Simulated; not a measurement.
Computed with an electronic-structure code, DFT PBE, scalar-relativistic, plane waves, PAW. All cells share a 420 eV cutoff and Γ-centred k meshes spaced at most about 0.3 Å⁻¹ (about 0.25 or finer for metals, 2π included). No spin polarisation in the final relaxations.

All energies are static (0 K, no zero-point motion).

Compare these two cells of SiP, each relaxed at this level.

A.

```yaml
crystal:
  lattice:
    - [3.31809, 0.00000, 0.00000]
    - [0.00000, 4.94823, 0.00000]
    - [0.00000, 0.00000, 3.93748]
  atoms:
    - { symbol: Si, position: [0.75000, 0.00000, 0.76345] }
    - { symbol: Si, position: [0.25000, 0.00000, 0.23655] }
    - { symbol: P, position: [0.25000, 0.50000, 0.30729] }
    - { symbol: P, position: [0.75000, 0.50000, 0.69271] }
```

B.

```yaml
crystal:
  lattice:
    - [2.63067, 0.00000, 0.00000]
    - [-1.31533, 2.27822, 0.00000]
    - [0.00000, 0.00000, 4.89047]
  atoms:
    - { symbol: Si, position: [0.00000, 0.00000, 0.50000] }
    - { symbol: P, position: [0.00000, 0.00000, 0.00000] }
```

Question: Which form is favoured at zero pressure, and by what margin per atom?

Answer: A is lower, by 146 meV/atom. A has space group Pmma (No. 51), 16.2 Å³/atom and no gap on its mesh; B has space group P6/mmm (No. 191), 14.7 Å³/atom and no gap. A holds Si–Si chains (shortest 2.49 Å) and P–P chains (shortest 2.25 Å); in B the shortest Si–Si distance is 2.63 Å, near bonding range too and the shortest P–P distance is 2.63 Å, near bonding range too. The lower one is the more open, so pressure narrows the difference. Even the lower one lies +0.16 eV/atom against the reference forms of the elements (uncorrected), so neither is stable at this level. In A, around Si lie 2 P at 2.49 Å, 2 Si at 2.49 Å and 2 Si at 2.66 Å; P is surrounded by 2 P at 2.25 Å and 2 Si at 2.49 Å. In B, Si is surrounded by 2 P at 2.45 Å and 6 Si at 2.63 Å; P has 2 Si at 2.45 Å and 6 P at 2.63 Å. Both come from invented guesses. The part of the Crystallography Open Database at hand lists SiP in space groups No. 36, 216; no cell shown has one of them.

In P6/mmm an odd number of electrons in the primitive cell allows no gap without spin; a larger cell or a magnetic state could open one. A magnetic state wasn't ruled out in cells without spin, among them P6/mmm. Cells relaxed within their symmetry can be saddle points. The Pmma cell of SiP came from shaking the P6/mmm one.

Cost: of two of the runs behind this (PBE cell relaxation; inputs of 2 to 4 atoms), the shorter took 44 s of wall time and the longer 1.9 min, on one thread of Arm Neoverse V2. Launch command: `dft run input.yaml --threads 1 --pin off --max-ram 2048MiB --backend cpu --events-out ev --progress --plain --runs-dir out`. The hosts were shared, and the program was a development build.
